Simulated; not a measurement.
A relaxed cell of BaC₂ is given with its symmetry left out. The cell was found from a structure generator's guess, not taken from experiment.

Method: DFT PBE, scalar-relativistic, plane waves, PAW. Cutoff 420 eV, Γ-centred mesh, Gaussian smearing, no spin polarisation.

```xyz
6
Lattice="3.9185 0.0000 0.0000 0.0000 3.9005 0.0000 -0.8349 0.0000 7.7390" Properties=species:S:1:pos:R:3 pbc="T T T"
Ba    1.3331    0.2194    5.8042
Ba    1.7505    3.6811    1.9347
C    -0.4476    2.3247    7.4074
C    -0.0302    1.5757    3.5379
C     3.1138    2.3247    4.2010
C     3.5312    1.5757    0.3316
```

Formation energies are uncorrected and refer to the elements' standard structures at the same level.

(1) Find its symmetry and describe it.

(2) What is its formation energy per atom?

(3) Is it a metal?

## Answers

(1) P2/c (No. 13). Conventional cell: a = 3.919 Å, b = 3.900 Å, c = 7.784 Å, β = 96.2°. Ba has 4 C at 2.97–2.99 Å, 4 C at 3.19–3.22 Å, 2 C at 3.40 Å and 4 C at 3.67 Å; C has 1 C at 1.27 Å, 2 Ba at 2.97–2.99 Å, 2 Ba at 3.19–3.22 Å, 3 C at 3.23–3.31 Å and 1 Ba at 3.40 Å.

(2) +0.144 eV/atom. The separate elements lie lower, so it is unstable against them.

(3) No, the gap on the 8×8×4 mesh is 1.74 eV.

The last run used an 8×8×4 mesh (in the run's order of axes) for its 6-atom cell and Gaussian smearing of 0.02 eV. Kohn–Sham gaps at this level usually fall short of measured ones. The reference form of C is held partly by dispersion forces, which this level lacks. This cell was reached by moving the atoms of another relaxed cell at random and relaxing again, last within the group found; it had no such test of its own.

Wall time of the runs with 6 atoms in the input, where recorded: PBE single point, 4.1 s; PBE cell relaxation, 1.8 min. They ran on one thread of Arm Neoverse V1. Launch command: `dft run input.yaml --threads 1 --pin off --max-ram 2560MiB --backend cpu --events-out ev --progress --plain --runs-dir out`. Each time covers all that its run computed. The hosts were shared with other jobs. The program was a development build.
